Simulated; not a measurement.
# ZrN under strain — N-14 nuclear quadrupole resonance

Cell: an entry of the Crystallography Open Database (COD), relaxed with PBE at fixed cell and then changed (z stretched by 3 %, ions relaxed).

```
Zr N
1.0
     0.00000    2.28423    2.35276
     2.28423    0.00000    2.35276
     2.28423    2.28423    0.00000
Zr N
1 1
Direct
  0.00000 0.00000 0.00000
  0.50000 0.50000 0.50000
```

Atoms are numbered from 1 in the order listed; like atoms form one site, named after its first atom.

All values are calculated (DFT, PBE, plane waves and PAW, scalar-relativistic, 420 eV cutoff, Γ-centred 18×18×18 k-points, Fermi–Dirac smearing 0.05 eV), not measured.

N-14: I = 1, Q = 20.44 mb (year-2017 value). Static lattice, zero field.

Task: The simulated lines lie at 0.359 MHz. What are |C_Q|, η and |V_zz| at N?

Result: For I = 1 the lines are ν± = (3/4)|C_Q|(1 ± η/3) and ν₀ = |C_Q|η/2. Here |C_Q| = 0.479 MHz, η = 0.00 and |V_zz| = 0.97 × 10²¹ V/m². The calculation gives V_zz positive; the lines don't show the sign. The site has 6 Zr at 2.28–2.35 Å.

An axis of threefold or higher order runs through N, so V_zz lies along it and η is zero.

The run finds no gap above 0.1 eV (a metal, or nearly one), so the gradients can move by 10 % or more with the k-mesh. Without spin–orbit coupling (the program notes it for Zr) the gradients can shift by some per cent, and by up to a factor of two, as the program warns.

Run time: the run behind this (2 atoms in its input) took 10 s on one thread of Intel Xeon Platinum 8488C (Sapphire Rapids), with a peak memory of 0.55 GiB. Command: `dft run input.yaml --threads 1 --pin off --max-ram 3072MiB --backend cpu --events-out ev --progress --plain --runs-dir out`. The host was shared, and the program was a development build.
